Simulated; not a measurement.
**Is this Zn₃CdS₄ stable against decomposition?**

All numbers below come from DFT PBE, scalar-relativistic, plane waves, PAW. All cells share a 420 eV cutoff and Γ-centred k meshes spaced at most about 0.3 Å⁻¹ (2π included). No spin polarisation.

Formation energies are uncorrected and refer to the elements' standard structures at the same level.

Temperature and zero-point effects are left out. The reference form of S is held partly by dispersion forces, which this level lacks.

The competitors are the elements and 10 reference phases of this chemical system (from databases or known types, among them Cd2S, CdS, CdS2, Zn3Cd, Zn3CdS4, ZnCd3S4, ZnCdS2, ZnS), relaxed at the same level; other known phases may be missing.

The candidate was reached from: Zn and Cd ordered on zinc blende sites.

```
CELL_PARAMETERS angstrom
3.91729 0.00000 0.00000
0.00000 3.91729 0.00000
0.00000 0.00000 11.21634
ATOMIC_POSITIONS crystal
Zn 0.50000 0.50000 0.73776
Zn 0.00000 0.00000 0.50000
Zn 0.50000 0.50000 0.26224
Cd 0.00000 0.00000 0.00000
S 0.50000 0.00000 0.85586
S 0.00000 0.50000 0.61883
S 0.00000 0.50000 0.14414
S 0.50000 0.00000 0.38117
```

Q: Into what would it decompose?

A: Its formation energy is -0.769 eV/atom. The lowest competing mixture at this composition is this:

| phase | space group | source | share of atoms | ΔE_f (eV/atom) |
| --- | --- | --- | --- | --- |
| CdS | P6_3mc (No. 186) | COD | 0.2500 | -0.660 |
| ZnS | F-43m (No. 216) | COD | 0.7500 | -0.822 |

The mixture lies at -0.781 eV/atom, and the candidate lies 12 meV/atom above it. The candidate matches no cell in the subsets of the Crystallography Open Database and the Materials Project at hand. That margin is within the range where metastable phases are often made. Checks: phonons real on a 2×2×1 q mesh, imaginary between its points (to 16i cm⁻¹, which can come from the interpolation).
